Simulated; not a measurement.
BaNaPdO3, a cell with a point defect

```
Ba Na Pd O
1.0
    -0.11104    0.08744    3.64527
     0.09212   -3.77986   -0.09300
     6.32171    1.69566   -1.96913
Ba Na Pd O
1 1 1 3
Direct
  0.33669 0.37798 0.72439
  0.62567 0.61773 0.26440
  0.93673 0.99529 0.97127
  0.05240 0.51870 0.00496
  0.13070 0.16983 0.27675
  0.85489 0.78853 0.67401
```

Single point with PBEsol, spin-orbit coupling. Cutoff 420 eV, PAW datasets, 5×5×3 (shifted by 0.5, 0, 0.5 steps) k mesh, fermi-dirac filling (width 0.1 eV).

Magnetic state (reached from a saved solution, and it need not be the lowest): O5 along (-0.98, -0.02, -0.20).

(1) How large are the moments?

(2) Is it stable against the elements?

(3) Is the cell too large or too small?

(4) Is there a gap?

(5) Where is the largest force?

Origin: a cell with a point defect, so it need not be a known compound. Caveats: the k mesh is coarse if the cell is a metal; atoms or cell far from equilibrium; the SCF threshold is loose for a stress.

Results:

(1) O5 0.33 μB of spin moment in small spheres round the atoms, which read low; net size 0.73 μB a cell.

(2) -1.24 eV an atom against the elements' usual phases (free molecules for gases, crystals otherwise, with no correction for O₂ or N₂), so it is bound against them; other compounds may still compete. Relaxing would lower it.

(3) The pressure is 13.2 GPa (compression positive), so with the atoms held at these fractions the cell would first expand; the forces are large, so a full relaxation may end otherwise. The principal stresses 8.6, 11.0, 19.9 GPa differ, so its shape would change too.

(4) It is a metal, with about 4.2 states/eV a cell as the mean within 0.25 eV of the Fermi level, mostly O p (68 %) and Pd d (27 %).

(5) The largest is on Pd3: 3.23 eV/Å, components (2.98, 0.17, 1.22). It makes 78° with the line to a nearest neighbour, O4 at 1.92 Å.

Run time: the run behind this (6 atoms in its input) took 1.8 min on 2 threads (processor not recorded). The command was `dft run input.yaml --threads 2 --pin off --max-ram 5120MiB --backend cpu --events-out ev --progress --plain --runs-dir out`. The program was a development build.
